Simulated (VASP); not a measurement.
The system is Ga2SnO.

```xyz
4
Lattice="3.4619 0.0000 0.0000 -1.7309 2.9981 0.0000 0.0000 0.0000 6.2172" Properties=species:S:1:pos:R:3 pbc="T T T"
Ga    1.7309    0.9994    4.7433
Ga    0.0000    1.9987    1.4739
Sn    0.0000    0.0000    0.0000
O     0.0000    0.0000    3.1086
```

The cell was built by a generator and needn't be a form met in nature.

```yaml
Program: VASP 6.6.1
Task: relaxation of cell and atoms
Functional: PBE
Potentials_or_basis: VASP PAW PBE potentials, release 64 (Ga_d, Sn_d, O)
Cutoff: 520 eV
k_mesh: 5 × 5 × 3
Occupations: gaussian, width 0.15 eV
Spin: no spin polarisation
```

At the start: pressure 21.8 GPa; volume 16.13 Å³/atom.

Q: How do energy, volume and symmetry change on relaxing?

A: Over 16 steps the energy falls by 817.0 meV/atom and the volume is 17.51 Å³/atom (+8.6 %); space group P-3m1 (No. 164, to 0.05 Å).

Step by step:
```
step  energy change (eV)  largest force (eV/Å)  pressure (GPa)  volume (Å³)
   1              0.0000                5.1228           21.79        64.53
   2             -1.9258                1.3911           -7.55        87.26
   3             -1.9678                1.7800           -5.47        83.22
   4             -2.4914                1.2528           -3.72        78.19
   5             -2.9087                0.0442            2.69        70.24
   6             -3.0453                0.6504            1.03        71.63
   7             -3.0463                0.7029            0.66        71.75
   8             -3.1140                0.2198           -0.93        72.79
   9             -3.1262                0.0122           -1.37        73.26
  10             -3.1273                0.0918           -2.09        73.42
  11             -3.1568                0.3560            0.57        70.44
  12             -3.1568                0.2686           -0.62        70.56
  13             -3.1569                0.3494            0.80        70.50
  14             -3.1979                0.4540            0.87        70.01
  15             -3.2350                0.5147            0.53        69.20
  16             -3.2679                0.0310            0.21        70.06
```

Final structure:
```
Ga Sn O
1.0
     3.18814    0.00000    0.00000
    -1.59407    2.76101    0.00000
     0.00000    0.00000    7.95872
Ga Sn O
2 1 1
Direct
  0.66667 0.33333 0.67701
  0.33333 0.66667 0.32299
  0.00000 0.00000 0.00000
  0.00000 0.00000 0.50000
```

Caveat: the k mesh is coarse (spacing up to 0.42 Å⁻¹), so the values aren't converged.

The PBE cell relaxation behind this (4 atoms in its input) took 2.4 min of wall time on one MPI rank of Intel Xeon Platinum 8259CL (Skylake/Cascade Lake). The command was `mpirun -np 1 vasp_std > vasp.out`. The host was shared with other jobs.
